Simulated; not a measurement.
NaBe3: from a trial structure to a relaxed crystal

Computed with an electronic-structure code, DFT PBE, scalar-relativistic, plane waves, PAW. Cutoff 420 eV, Γ-centred k mesh, Gaussian smearing, no spin polarisation in the final step.

The start puts NaBe3 on the BiF3 (D0_3) structure type (Fm-3m, No. 225), with Na in place of Bi, Be in place of F, at a guessed volume.

```yaml
crystal:
  lattice:
    - [0.00000, 2.91723, 2.91723]
    - [2.91723, 0.00000, 2.91723]
    - [2.91723, 2.91723, 0.00000]
  atoms:
    - { symbol: Na, position: [0.00000, 0.00000, 0.00000] }
    - { symbol: Be, position: [0.50000, 0.50000, 0.50000] }
    - { symbol: Be, position: [0.25000, 0.25000, 0.25000] }
    - { symbol: Be, position: [0.75000, 0.75000, 0.75000] }
```

Cell and atoms relax at zero pressure; the relaxation can't lower the symmetry of the start.

Energies over the elements count from the elements' standard structures at the same level, with no empirical corrections.

(1) Describe the relaxed structure.

(2) What are its volume, energy, density and gap?

## Answers

(1) It keeps Fm-3m (No. 225). The result has the BiF3 (D0_3) structure. Conventional cell: a = 5.760 Å. Around Na lie 8 Be at 2.49 Å and 6 Be at 2.88 Å; Be on Wyckoff site b (1 atom of the primitive cell) has 8 Be at 2.49 Å and 6 Na at 2.88 Å; Be on Wyckoff site c (2 atoms of the primitive cell) has 4 Be at 2.49 Å, 4 Na at 2.49 Å and 6 Be at 2.88 Å.

```xyz
4
Lattice="0.0000 2.8800 2.8800 2.8800 0.0000 2.8800 2.8800 2.8800 0.0000" Properties=species:S:1:pos:R:3 pbc="T T T"
Na    0.0000    0.0000    0.0000
Be    2.8800    2.8800    2.8800
Be    1.4400    1.4400    1.4400
Be    4.3199    4.3199    4.3199
```

(2) The volume per atom is 11.94 Å³, the density is 1.74 g/cm³ and the energy over the elements is 0.77 eV/atom. The gap on the 14×14×14 mesh is 0 eV (a metal).

The final run used a 14×14×14 mesh on its 4-atom cell and 0.10 eV smearing. For metals, differences of a few meV/atom aren't resolved. A later test with randomly moved atoms lowered the energy by 504 meV/atom on a coarse mesh, so it isn't stable against such moves and is likely a saddle point held by symmetry.

Cost: 5 runs of about 13 core-minutes in all, on Arm Neoverse V2 (shared hosts).